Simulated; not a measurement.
**SrCu2As2 (I4/mmm): equation of state**

One table from this session's results is given with a row withheld; the runs are named, their logs left out.

Program: an electronic-structure code. Level of theory: DFT PBE, scalar-relativistic, plane waves, PAW. These are calculated values, not measurements.

These runs use a low cutoff (300 eV) and a coarse mesh on purpose, to show what cheap settings give: their numbers aren't properties of the material.

### The system as given

It takes space group I4/mmm (No. 139, tetragonal). Conventional cell: a = 4.188 Å, b = 4.188 Å, c = 11.108 Å, α = 90.00°, β = 90.00°, γ = 90.00°. Around Sr (site symmetry 4/mmm) lie 8 As at 3.29 Å and 8 Cu at 3.48 Å. Cu (site symmetry -4m2) has 4 As at 2.49 Å as nearest neighbours. As (site symmetry 4mm) has 4 Cu at 2.49 Å and 1 As at 2.86 Å and 4 Sr at 3.29 Å as nearest neighbours.

Coordinates:

```
CELL_PARAMETERS angstrom
-2.09415 2.09415 5.55381
2.09415 -2.09415 5.55381
2.09415 2.09415 -5.55381
ATOMIC_POSITIONS crystal
Sr 0.00000 0.00000 0.00000
Cu 0.75000 0.25000 0.50000
Cu 0.25000 0.75000 0.50000
As 0.37115 0.37115 0.00000
As 0.62885 0.62885 0.00000
```

An earlier run at PBE left this cell at 19.485 Å³/atom and 0.00 GPa (6×6×6 mesh).

Volume factors to run: 0.980, 1.020, 0.960, 1.040.

Set-up of the first run:

input.yaml

```yaml
crystal:
  lattice:
    - [-2.0800945484, 2.0800945484, 5.5165355411]
    - [2.0800945484, -2.0800945484, 5.5165355411]
    - [2.0800945484, 2.0800945484, -5.5165355411]
  atoms:
    - { symbol: Sr, position: [0.0, 0.0, 0.0] }
    - { symbol: Cu, position: [0.75, 0.25, 0.5] }
    - { symbol: Cu, position: [0.25, 0.75, 0.5] }
    - { symbol: As, position: [0.3711487691, 0.3711487691, 0.0] }
    - { symbol: As, position: [0.6288512309, 0.6288512309, 0.0] }
basis:
  ecutwfc: 300
  ecutrho_ratio: 4
kpoints:
  mp_grid: { grid: [6, 6, 6] }
hamiltonian:
  xc: pbe
scf:
  occupations: { method: gaussian, width: 0.05 }
output:
  forces: true
  stress: true
  eigenvalues: true
relax:
  f_tol: 0.01
  max_steps: 40
  cell: { stress_tol: 0.1, fix: [volume] }
```

Run with:

```
dft run input.yaml --threads 1 --pin off --max-ram 2560MiB --backend cpu --events-out ev --progress --plain --runs-dir out
```

Among the steps run: At 0.980 of the relaxed volume; Scaling the volume by 1.020; Volume × 0.960; Scaling the volume by 1.040.

One table of the session follows, with a row left open; its other results are not shown here.

It belongs to the step «Energy and pressure against volume». 

```
volume (Å³/atom)  energy (meV/atom)  pressure (GPa)
          18.705               5.99            2.99
          19.095                  ?               ?
          19.485               0.00            0.00
          19.875               0.67           -1.25
          20.264               5.75           -2.34
```

**Question.** Estimate the row for volume (Å³/atom) = 19.095.

Worked estimate for «energy (meV/atom)». A straight line through the neighbours (18.705, 5.99) and (19.485, 0.00) gives 5.99 + (0.00 − 5.99) × (19.095 − 18.705) / (19.485 − 18.705) = 3.00; a parabola fitted to 3 rows on both sides gives 1.77.

As computed: energy (meV/atom): 1.29; pressure (GPa): 1.40. In «energy (meV/atom)» the line misses by +1.71 and the parabola by +0.48.

Caveats from the session: Warnings in the runs' records: cutoff below recommended.

Time and hardware: 5 of the runs behind this (inputs of 5 atoms) needed 10 to 48 s of wall time each (median 11 s), on one thread of Intel Xeon 6975P-C (Granite Rapids). The hosts were shared, so the times are rough. The program was a development build.
